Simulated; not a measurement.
Theory: DFT PBE, scalar-relativistic, plane waves, PAW. All cells share a 420 eV cutoff and Γ-centred k meshes spaced at most about 0.3 Å⁻¹ (about 0.25 or finer for metals, 2π included). No spin polarisation in the final relaxations.

All energies are static (0 K, no zero-point motion). All come from trial cells, and lower structures may exist.

**Question.** Order these relaxed structures of Ge3Te2Pt by energy, lowest first, with the energy over the lowest of them.
A.

```cif
data_structure
_symmetry_space_group_name_H-M 'P4/mmm'
_symmetry_Int_Tables_number 123
_cell_length_a 3.1789
_cell_length_b 3.1789
_cell_length_c 13.5804
_cell_angle_alpha 90.000
_cell_angle_beta 90.000
_cell_angle_gamma 90.000
_cell_volume 137.24
loop_
_atom_site_label
_atom_site_type_symbol
_atom_site_symmetry_multiplicity
_atom_site_Wyckoff_symbol
_atom_site_fract_x
_atom_site_fract_y
_atom_site_fract_z
_atom_site_occupancy
Ge1 Ge 1 a 0.00000 0.00000 0.00000 1
Ge2 Ge 2 g 0.00000 0.00000 0.61384 1
Te1 Te 2 h 0.50000 0.50000 0.82379 1
Pt1 Pt 1 d 0.50000 0.50000 0.50000 1
```

B.

```cif
data_structure
_symmetry_space_group_name_H-M 'P6_3/mmc'
_symmetry_Int_Tables_number 194
_cell_length_a 6.7370
_cell_length_b 6.7370
_cell_length_c 10.2353
_cell_angle_alpha 90.000
_cell_angle_beta 90.000
_cell_angle_gamma 120.000
_cell_volume 402.32
loop_
_atom_site_label
_atom_site_type_symbol
_atom_site_symmetry_multiplicity
_atom_site_Wyckoff_symbol
_atom_site_fract_x
_atom_site_fract_y
_atom_site_fract_z
_atom_site_occupancy
Ge1 Ge 6 h 0.73456 0.86728 0.75000 1
Te1 Te 2 c 0.66667 0.33333 0.75000 1
Te2 Te 2 a 0.00000 0.00000 0.50000 1
Pt1 Pt 2 d 0.33333 0.66667 0.75000 1
```

C.

```cif
data_structure
_symmetry_space_group_name_H-M 'I4/mmm'
_symmetry_Int_Tables_number 139
_cell_length_a 5.1512
_cell_length_b 5.1512
_cell_length_c 11.3561
_cell_angle_alpha 90.000
_cell_angle_beta 90.000
_cell_angle_gamma 90.000
_cell_volume 301.33
loop_
_atom_site_label
_atom_site_type_symbol
_atom_site_symmetry_multiplicity
_atom_site_Wyckoff_symbol
_atom_site_fract_x
_atom_site_fract_y
_atom_site_fract_z
_atom_site_occupancy
Ge1 Ge 4 c 0.00000 0.50000 0.00000 1
Ge2 Ge 2 a 0.00000 0.00000 0.00000 1
Te1 Te 4 e 0.50000 0.50000 0.24068 1
Pt1 Pt 2 b 0.50000 0.50000 0.00000 1
```

D.

```cif
data_structure
_symmetry_space_group_name_H-M 'P6/mmm'
_symmetry_Int_Tables_number 191
_cell_length_a 5.3427
_cell_length_b 5.3427
_cell_length_c 5.8473
_cell_angle_alpha 90.000
_cell_angle_beta 90.000
_cell_angle_gamma 120.000
_cell_volume 144.55
loop_
_atom_site_label
_atom_site_type_symbol
_atom_site_symmetry_multiplicity
_atom_site_Wyckoff_symbol
_atom_site_fract_x
_atom_site_fract_y
_atom_site_fract_z
_atom_site_occupancy
Ge1 Ge 3 g 0.50000 0.00000 0.50000 1
Te1 Te 2 c 0.33333 0.66667 0.00000 1
Pt1 Pt 1 a 0.00000 0.00000 0.00000 1
```

**Answer.** A (0 meV/atom), C (69 meV/atom), B (250 meV/atom), D (430 meV/atom). Forms: A P4/mmm; C I4/mmm; B P6_3/mmc; D P6/mmm. Counting Ge or Te atoms around Pt (for each partner element, those within 1.25 times its shortest distance or 1.15 times the sum of covalent radii, where it is the nearest in units of that sum or under 1.3): A has Pt 8; C has Pt 6; B has Pt 3; D has Pt 6. C holds Ge–Ge nets (shortest 2.58 Å) (bonds between like non-metal atoms; other contacts aren't counted). Even the lowest lies +0.11 eV/atom against the elements.

Weakly bound directions are ill-defined at this level, which has no dispersion term (P4/mmm, P6/mmm), and this can change margins and order among such cells. These runs have no spin–orbit coupling, which can matter for Pt and Te. Cells relaxed within their symmetry can be saddle points. Some candidate types were left out of the draw beforehand, so a known form may be missing.

Time and hardware: 4 of the runs behind this (PBE cell relaxation; inputs of 6 to 12 atoms) took 1.7 to 7.4 min of wall time each, on one thread of Intel Xeon Platinum 8375C (Ice Lake). Launch command: `dft run input.yaml --threads 1 --pin off --max-ram 2560MiB --backend cpu --events-out ev --progress --plain --runs-dir out`. The hosts were shared, so the times are rough. The program was a development build.
